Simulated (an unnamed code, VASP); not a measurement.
# Two plane-wave programs on Pt

```
Pt
1.0
     0.00000    1.97500    1.97500
     1.97500    0.00000    1.97500
     1.97500    1.97500    0.00000
Pt
1
Direct
  0.00000 0.00000 0.00000
```

Alike in both runs: task relaxation of cell and atoms; functional PBE; k mesh 12 × 12 × 12; occupations gaussian, width 0.1 eV; no spin polarisation.

|  | VASP | unnamed code |
| --- | --- | --- |
| version | VASP 6.6.1 | unnamed code |
| potentials or method | VASP PAW PBE potentials, release 64 (Pt) | scalar-relativistic, plane waves, PAW |
| plane-wave cutoff (eV) | 600 | 420 |
| valence electrons in the cell | 10 | 18 |

|  | VASP | unnamed code | unnamed code less VASP |
| --- | --- | --- | --- |
| gap on the k mesh at the Fermi level, each at its own relaxed structure (eV) | none | none | - |
| relaxed volume (Å³/atom) | 15.63 | 15.65 | +0.026 |
| relaxed cell length with the largest relative difference (Å) | 2.806 | 2.808 | +0.0016 |
| energy change over the relaxation (meV/atom) | -2 | -3 | -0.6 |

A gap of «none» marks a metal or a gap that the smearing closes. The two sets of potentials don't hold the same shells in valence.

The runs have no spin-orbit coupling, so splittings on Pt are missing.

Run times:

- unnamed code: 3.2 s of wall time on 2 threads of an Intel Xeon at 2.3 GHz, started by `dft run input.yaml --threads 2 --pin off --max-ram 8192MiB --backend cpu --events-out ev --progress --plain --runs-dir out`.

Each run was timed once on a host shared with other jobs, which can slow it. The unnamed code's time covers its whole relaxation, of 5 steps. The unnamed code was a development build. These times show the scale of the cost.
